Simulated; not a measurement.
## 57Fe Mössbauer parameters in FeBiO3 under strain

Cell: a measured structure from the Crystallography Open Database (COD), relaxed with PBE at fixed cell and then changed (z compressed by 3 %, ions relaxed).

```xyz
10
Lattice="5.5769 0.0000 0.0000 -2.7883 4.8299 0.0000 -0.0001 -3.2192 4.4790" Properties=species:S:1:pos:R:3 pbc="T T T"
Fe    1.5630    1.4099    3.5330
Fe   -1.2254    3.0195    1.2935
Bi    4.3514   -0.2003    2.1509
Bi    1.5629   -1.8099    4.3904
O     3.2395    1.8945    2.6822
O     0.3052    2.6195    2.6820
O     0.0324    4.2291    0.4425
O     1.1444   -0.2841    2.6820
O    -0.8069    1.3254    0.4425
O     2.6750    3.5041    0.4427
```

Atoms are numbered from 1 in the order listed; like atoms form one site, named after its first atom.

Method: Kohn–Sham DFT, PBE, plane waves and PAW, scalar-relativistic, collinear spin, 420 eV cutoff, Γ-centred 7×8×7 k-points, Fermi–Dirac smearing 0.02 eV. Start moments as typed (μB): 5 on each Fe, none on the rest. The program fits them to the shells of the files, so those used differ somewhat.

Isomer shifts (against α-Fe) follow from the electron density at the nucleus, δ = α(ρ − ρ₀), with α = -0.366 mm s⁻¹ a₀³ and ρ₀ = 14904.00 a₀⁻³ from a line fitted to 10 measured compounds at this level of theory (rms miss 0.11 mm/s). ΔE_Q = ½eQV_zz(1 + η²/3)^½ with Q = 0.160 b for the 14.4 keV state. B_c is the Fermi-contact field along the atom's own moment; orbital and dipolar fields are not included.

**Question.** Where do the absorption lines lie when the magnetic splitting is averaged out (above the ordering temperature, with the gradients of this state)?

**Answer.** Fe (2 atoms a cell): δ = 0.55, |ΔE_Q| = 0.48 mm/s, a doublet at 0.31 and 0.79 mm/s.

**Question.** And the six lines of Fe from the contact field alone, leaving the quadrupole term aside?

**Answer.** With |B_c| = 33.6 T and nuclear moments 0.090604 and -0.15532 μN the lines lie at -4.86, -2.58, -0.30, 1.41, 3.68, 5.96 mm/s, in the ratio 3:2:1:1:2:3 for a powder. High-spin Fe(III) in oxides shows about 50 T, so a measured sextet would be far wider.

The moments were started parallel, and the run ended with some of them reversed. With these PAW files V_zz is typically within 2 to 3 % of all-electron values, but misses above 10 % occur on Fe. At this changed cell the PBE pressure is 6 GPa. The magnetic order is the one that the run reached from its start moments, not necessarily the measured one. Semilocal functionals underestimate the core's spin polarisation, so contact fields of ionic iron come out too small in magnitude.

Timing: the run behind this (10 atoms in its input) needed 6.8 min on 4 threads of Intel Xeon Platinum 8488C (Sapphire Rapids), with a peak memory of 3.1 GiB. The command was `dft run input.yaml --threads 4 --pin off --max-ram 8192MiB --backend cpu --events-out ev --progress --plain --runs-dir out`. The host was shared, and the program was a development build.
